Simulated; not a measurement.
HfCo (CsCl-type structure)

The computed numbers are results of PBE, scalar-relativistic (collinear spin) in a plane-wave PAW code at 420 eV, 10×10×10 k-mesh, Gaussian smearing of 0.05 eV; PAW files: the program's generated set soft_2.

```
Hf Co
1.0
     3.16506    0.00000    0.00000
     0.00000    3.16506    0.00000
     0.00000    0.00000    3.16506
Hf Co
1 1
Direct
  0.00000 0.00000 0.00000
  0.50000 0.50000 0.50000
```

The start was a prototype's sites filled with these elements; the Crystallography Open Database holds the compound in this structure.

Magnetic state: ferromagnetic, site spin moments Hf -0.06; Co 0.96 μB.

Cell and atoms are those of this level's equilibrium.

The cell has space group Pm-3m (read at 0.01 Å). In it the stress is -0.06, -0.06, -0.06, 0.00, 0.00, 0.00 GPa and the largest force component 0.000 eV/Å. Each change below starts from this cell, without further relaxation. Stress is in GPa, positive in compression, in the order xx, yy, zz, yz, xz, xy; energies are counted from the cell above and are free energies with the smearing's entropy, which match forces and stress in a metal.

Task: What happens when atom 2 (Co) is moved by 0.05 Å along z?

Result: The energy changes by 6.2 meV per cell, and the force on it along the shift is -0.248 eV/Å (−F/u = 4.95 eV/Å²). Stress: 0.07, 0.07, -0.01, 0.00, 0.00, 0.00.
| atom | Fx (eV/Å) | Fy | Fz |
| --- | --- | --- | --- |
| Hf1 | 0.000 | 0.000 | 0.248 |
| Co2 | 0.000 | 0.000 | -0.248 |
In a harmonic crystal the energy would rise by −½F·u = ½ × 4.95 × 0.05² eV = 6.2 meV, which matches.

Task: What happens when atom 2 (Co) is moved by 0.02 Å along y?

Result: The energy changes by 1.0 meV per cell, and the force on it along the shift is -0.099 eV/Å (−F/u = 4.97 eV/Å²). Stress: -0.04, -0.05, -0.04, 0.00, 0.00, 0.00.
```
atom  Fx (eV/Å)      Fy     Fz
 Hf1      0.000   0.099  0.000
 Co2      0.000  -0.099  0.000
```

Task: A single strain component, atoms carried along, gave the stress 2.10, 2.10, 4.92, 0.00, 0.00, 0.00. Which component, and about how large?

Result: An engineering strain of -2 % in zz; the energy changes by 9.3 meV per cell.

Task: What stress follows from an engineering strain of 1 % in xy, atoms carried along?

Result: -0.05, -0.05, -0.06, 0.00, 0.00, -0.62 GPa; the energy changes by 0.6 meV per cell.
The change of the stress over the strain gives a clamped-atom stiffness of about 62 GPa for this component.

Task: All atoms and the cell are disturbed at random:
```
CELL_PARAMETERS angstrom
3.15176 -0.00874 -0.03056
-0.00874 3.16728 -0.01397
-0.03056 -0.01397 3.15784
ATOMIC_POSITIONS crystal
Hf 0.96614 0.01925 0.01938
Co 0.53386 0.48075 0.48062
```
Give the energy change, the stress and the forces.

Result: 176.5 meV per cell; stress 3.05, 4.11, 4.44, 1.49, -0.32, -1.12 GPa. Spin moments: Co 0.71 μB.
```tsv
atom	Fx (eV/Å)	Fy	Fz
Hf1	0.896	-0.573	-0.538
Co2	-0.896	0.573	0.538
```

Task: All atoms and the cell are disturbed at random:
```xyz
2
Lattice="3.1530 -0.0396 0.0080 -0.0396 3.1110 -0.0158 0.0080 -0.0158 3.1879" Properties=species:S:1:pos:R:3 pbc="T T T"
Hf   -0.0186    0.0280    0.0040
Co    1.5793    1.4998    1.5861
```
Give the energy change, the stress and the forces.

Result: 21.9 meV per cell; stress 1.75, 3.82, 1.22, 0.64, -0.27, 1.51 GPa. Spin moments: Co 0.88 μB.
```tsv
atom	Fx (eV/Å)	Fy	Fz
Hf1	0.169	-0.272	-0.051
Co2	-0.169	0.272	0.051
```

 Scalar-relativistic only: spin–orbit splittings of the heavy atoms' levels are missing. The run wasn't fully tested for a lower electronic state. Site moments are of spin, integrated over atomic spheres.

Cost: 7 timed runs behind this (inputs of 2 atoms) needed 14 s to 1.8 min of wall time each (median 21 s), on 2 threads of Arm Neoverse V1. Launch command: `dft run input.yaml --threads 2 --pin off --max-ram 2662MiB --backend cpu --events-out ev --progress --plain --runs-dir out`. The hosts were shared with other jobs. The program was a development build.
